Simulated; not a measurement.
Computed with an electronic-structure code, DFT PBE, scalar-relativistic, plane waves, PAW. Settings: cutoff 420 eV, Γ-centred meshes spaced at most about 0.3 Å⁻¹, and about 0.25 Å⁻¹ or finer for metals (2π included), Gaussian smearing. No spin polarisation.

All energies are static (0 K, no zero-point motion).

Compare these two cells of Li3Sc, each relaxed at this level.

A.

```cif
data_structure
_symmetry_space_group_name_H-M 'Pm-3n'
_symmetry_Int_Tables_number 223
_cell_length_a 5.4098
_cell_length_b 5.4098
_cell_length_c 5.4098
_cell_angle_alpha 90.000
_cell_angle_beta 90.000
_cell_angle_gamma 90.000
_cell_volume 158.32
loop_
_atom_site_label
_atom_site_type_symbol
_atom_site_symmetry_multiplicity
_atom_site_Wyckoff_symbol
_atom_site_fract_x
_atom_site_fract_y
_atom_site_fract_z
_atom_site_occupancy
Li1 Li 6 c 0.00000 0.50000 0.25000 1
Sc1 Sc 2 a 0.00000 0.00000 0.00000 1
```

B.

```cif
data_structure
_symmetry_space_group_name_H-M 'P6_3/mmc'
_symmetry_Int_Tables_number 194
_cell_length_a 6.2169
_cell_length_b 6.2169
_cell_length_c 4.9592
_cell_angle_alpha 90.000
_cell_angle_beta 90.000
_cell_angle_gamma 120.000
_cell_volume 165.99
loop_
_atom_site_label
_atom_site_type_symbol
_atom_site_symmetry_multiplicity
_atom_site_Wyckoff_symbol
_atom_site_fract_x
_atom_site_fract_y
_atom_site_fract_z
_atom_site_occupancy
Li1 Li 6 h 0.32465 0.16233 0.75000 1
Sc1 Sc 2 d 0.66667 0.33333 0.25000 1
```

**Question.** Which would you expect to be lower, and how large is the difference?

**Answer.** A is lower, by 14 meV/atom. A has the A15 type, space group Pm-3n (No. 223), 19.8 Å³/atom and no gap on its mesh; B has the Ni3Sn (D0_19) type, space group P6_3/mmc (No. 194), 20.7 Å³/atom and no gap. Counting all near atoms (those within 1.25 times the shortest distance at each site; a plus sign parts nearer from farther groups), A has Li 2+12, Sc 12 and B has Li 12, Sc 12. The denser one is the lower, and pressure would at first widen the difference. Even the lower one lies +0.20 eV/atom against the reference forms of the elements (uncorrected), so neither is stable at this level. In A, Li has 2 Li at 2.70 Å, 4 Sc at 3.02 Å and 8 Li at 3.31 Å; Sc has 12 Li at 3.02 Å. In B, Li is surrounded by 8 Li at 3.03–3.19 Å and 4 Sc at 3.09–3.11 Å; Sc is surrounded by 12 Li at 3.09–3.11 Å. Origin: A, invented; B, reached from a Materials Project cell.

The k mesh leaves some 4 meV/atom of noise in the energy of each metallic cell. Cells relaxed within their symmetry can be saddle points.
